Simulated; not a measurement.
## SiNi$_{3}$, a known structure type with other elements, at an estimated volume

```
Si Ni
1.0
     4.46691    0.00000    0.00000
     0.00000    4.46691    0.00000
     0.00000    0.00000    4.46691
Si Ni
2 6
Direct
  0.00000 0.00000 0.00000
  0.50000 0.50000 0.50000
  0.00000 0.50000 0.25000
  0.00000 0.50000 0.75000
  0.25000 0.00000 0.50000
  0.75000 0.00000 0.50000
  0.50000 0.75000 0.00000
  0.50000 0.25000 0.00000
```

Level: r2SCAN, no spin polarisation; 500 eV; 6×6×6 Γ-centred mesh; gaussian occupations (width 0.0156 eV); the program, fixed geometry.

(1) What does the stress say?

(2) Are the atoms at rest?

(3) What happens at the Fermi level?

(4) What is the formation energy?

(5) Give the Bader charges.

Origin: a known structure type with other elements, at an estimated volume, so it need not be a known compound. Caveats: no spin polarisation, so a magnetic state may lie lower.

Results:

(1) The pressure is -9.0 GPa (compression positive), so with the atoms held at these fractions the cell would first shrink.

(2) The forces vanish by the symmetry of the sites.

(3) It is a metal, with about 7.9 states/eV a cell as the mean within 0.25 eV of the Fermi level, mostly Ni d (80 %).

(4) -0.24 eV an atom against the elements' usual phases (free molecules for gases, crystals otherwise, with no correction for O₂ or N₂), so it is bound against them; other compounds may still compete. Relaxing would lower it.

(5) Bader charges in e: Si +0.25, Ni -0.08. In the mean Si gives up most and Ni takes most.

Time and hardware: the run behind this (8 atoms in its input) took 1.9 min of wall time on one thread (processor not recorded). The command was `dft run input.yaml --threads 1 --pin off --max-ram 2560MiB --backend cpu --events-out ev --progress --plain --runs-dir out`. The program was a development build.
